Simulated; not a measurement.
Theory: DFT PBE, scalar-relativistic, plane waves, PAW. All cells share a 420 eV cutoff and Γ-centred k meshes spaced about 0.3 Å⁻¹ or finer (0.25 for metals, 2π included). No spin polarisation in the final relaxations.

Temperature and zero-point effects are left out. All come from trial cells, and lower structures may exist.

Question: These unrelaxed guesses for Pd₂W₂Se are each relaxed within their symmetry. Order them by the energy at which they end, lowest first.
A.

```xyz
10
Lattice="5.4500 0.0000 0.0000 0.0000 5.4500 0.0000 0.0000 0.0000 5.9000" Properties=species:S:1:pos:R:3 pbc="T T T"
Pd    1.5805    0.8175    4.0120
Pd    0.8175    3.8695    1.8880
Pd    4.6325    1.5805    1.8880
Pd    3.8695    4.6325    4.0120
W     4.3055    1.9075    4.8380
W     1.1445    3.5425    4.8380
W     3.5425    4.3055    1.0620
W     1.9075    1.1445    1.0620
Se    0.0000    0.0000    0.0000
Se    2.7250    2.7250    2.9500
```

B.

```xyz
5
Lattice="2.9500 0.0000 0.0000 -1.4750 2.5548 0.0000 0.0000 0.0000 11.6800" Properties=species:S:1:pos:R:3 pbc="T T T"
Pd    0.0000    1.7032    7.1832
Pd    1.4750    0.8516    4.4968
W     1.4750    0.8516    9.6944
W     0.0000    1.7032    1.9856
Se    0.0000    0.0000    0.0000
```

C.

```xyz
5
Lattice="-1.5500 1.5500 9.1500 1.5500 -1.5500 9.1500 1.5500 1.5500 -9.1500" Properties=species:S:1:pos:R:3 pbc="T T T"
Pd    0.0000    0.0000    7.1370
Pd    0.0000    0.0000   11.1630
W     0.0000    0.0000   14.6400
W     0.0000    0.0000    3.6600
Se    0.0000    0.0000    0.0000
```

Answer: C (ends in I4/mmm, 0 meV/atom), B (ends in P-3m1, 174 meV/atom), A (ends in P-4, 281 meV/atom). Even the lowest end lies +0.07 eV/atom against the elements.

These runs have no spin–orbit coupling, which can matter for W. Cells relaxed within their symmetry can be saddle points. Some structure types and database cells were kept out of the candidates from the start, so a known form may be missing.

Time and hardware: 6 of the runs behind this (PBE cell relaxation; inputs of 5 to 10 atoms) took 19 s to 5.3 min of wall time each (median 88 s), on one thread of Intel Xeon Platinum 8375C (Ice Lake). Launch command: `dft run input.yaml --threads 1 --pin off --max-ram 2560MiB --backend cpu --events-out ev --progress --plain --runs-dir out`. The hosts were shared with other jobs. The program was a development build.
